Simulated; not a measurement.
The calculation used an electronic-structure code, DFT PBE, scalar-relativistic, plane waves, PAW. Settings: cutoff 420 eV, Γ-centred meshes spaced at most about 0.3 Å⁻¹, and about 0.25 Å⁻¹ or finer for metals (2π included), Gaussian smearing. No spin polarisation.

Temperature and zero-point effects are left out.

Task: Which of these relaxed structures of CaF is the lowest in energy?
1.

```
CELL_PARAMETERS angstrom
3.93930 0.00000 0.00000
0.00000 3.93930 0.00000
0.00000 0.00000 5.70200
ATOMIC_POSITIONS crystal
Ca 0.50000 0.00000 0.77328
Ca 0.00000 0.50000 0.22672
F 0.00000 0.00000 0.00000
F 0.50000 0.50000 0.00000
```

2.

```
CELL_PARAMETERS angstrom
0.00000 2.80792 2.80792
2.80792 0.00000 2.80792
2.80792 2.80792 0.00000
ATOMIC_POSITIONS crystal
Ca 0.75000 0.75000 0.75000
F 0.00000 0.00000 0.00000
```

Result: 1. The other, cell 2, lies 0.32 eV/atom higher. Forms: cell 1 litharge type, P4/nmm; cell 2 zinc blende type, F-43m. Counting F atoms around Ca (those within 1.25 times the shortest such distance or 1.15 times the sum of covalent radii): cell 1 has Ca 4; cell 2 has Ca 4. Origin: cell 1, invented, then shaken at random and relaxed again; cell 2, invented.

In F-43m an odd number of electrons in the primitive cell allows no gap without spin; a larger cell or a magnetic state could open one. A magnetic state wasn't ruled out in cells without spin, among them P4/nmm, F-43m. Cells relaxed within their symmetry can be saddle points. Some types were kept out of the candidates beforehand, so the set may lack a known form.
